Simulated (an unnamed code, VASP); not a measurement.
# One calculation of HfS2, two programs

INCAR

```
SYSTEM = HfS2
  PREC = Accurate
  ENCUT = 520
  EDIFF = 1E-6
  ISMEAR = 0
  SIGMA = 0.04
  LREAL = .False.
  LASPH = .True.
  NELM = 100
  ALGO = Normal
  ISIF = 2
  LWAVE = .False.
  LCHARG = .True.
  LDIPOL = .True.
  IDIPOL = 3
  DIPOL = 0.5 0.5 0.384
  GGA = PE
  LELF = .True.
  LVHAR = .True.
  LVACPOTAV = .True.
  NBANDS = 18
```

Contents of KPOINTS:

```
Automatic mesh
0
Gamma
  12 12 1
  0 0 0
```

The input POSCAR:

```
HfS2
1.0
    3.6281459457      0.0000000000      0.0000000000
   -1.8140729728      3.1420665576      0.0000000000
    0.0000000000      0.0000000000     22.8800000000
S Hf
2 1
Direct
    0.3333333333      0.6666666667      0.3202931634
    0.6666666667      0.3333333333      0.4477018132
    0.0000000000      0.0000000000      0.3839754089
```

Input for the unnamed code:

```yaml
crystal:
  lattice:
    - [3.6281459457, 0.0, 0.0]
    - [-1.8140729728, 3.1420665576, 0.0]
    - [0.0, 0.0, 22.88]
  atoms:
    - { symbol: S, position: [0.3333333333, 0.6666666667, 0.3202931634] }
    - { symbol: Hf, position: [0.0, 0.0, 0.3839754089] }
    - { symbol: S, position: [0.6666666667, 0.3333333333, 0.4477018132] }
basis:
  ecutwfc: 420
kpoints:
  mp_grid: { grid: [12, 12, 1] }
hamiltonian:
  xc: pbe
scf:
  occupations: { method: gaussian, width: 0.04 }
  n_extra_bands: 7
  max_iter: 160
output:
  forces: true
  eigenvalues: true
  write_density: true
  write_potential: true
  elf: true
  volumetric_format: npy
efield:
  axis: 3
  dipole_correction: true
```

Alike in both runs: task single point; functional PBE; k mesh 12 × 12 × 1; occupations gaussian, width 0.04 eV; no spin polarisation.

```csv
,VASP,unnamed code
version,VASP 6.6.1,unnamed code
potentials or method,"VASP PAW PBE potentials, release 64 (S, Hf_pv)","scalar-relativistic, plane waves, PAW"
plane-wave cutoff (eV),520,420
valence electrons in the cell,22,38
```

The unnamed code gave:

| Item | Value |
| --- | --- |
| gap on the k mesh at the Fermi level (eV) | 1.23 |
| least direct gap on the mesh (eV) | 2.06 |
| rms of the force components (eV/Å) | 0.005 |

Q: What did VASP give for the same quantities?

A: gap on the k mesh at the Fermi level (eV): 1.24; least direct gap on the mesh (eV): 2.08; rms of the force components (eV/Å): 0.034.

The functional is the same, so the differences come from potentials, cutoffs and numerics. The two sets of potentials don't hold the same shells in valence.

Caveats: spin-orbit coupling is left out, which moves the levels of the heavy elements. PBE gaps usually lie below the measured ones, often by a third to a half.

Time and hardware:

|  | unnamed code | VASP |
| --- | --- | --- |
| wall time | 5 s | not given |
| run on | 2 threads | 1 core |
| processor | Intel Xeon Platinum 8488C (Sapphire Rapids) | AMD EPYC 9R45 (Zen 5) |
| launch command | `dft run input.yaml --threads 2 --pin off --max-ram 5120MiB --backend cpu --events-out ev --progress --plain --runs-dir out` | `mpirun -np 1 vasp_std > vasp.out` |

Each run was timed once on a shared host, so it is rough. A run may also have computed things that aren't shown. The unnamed code was a development build.
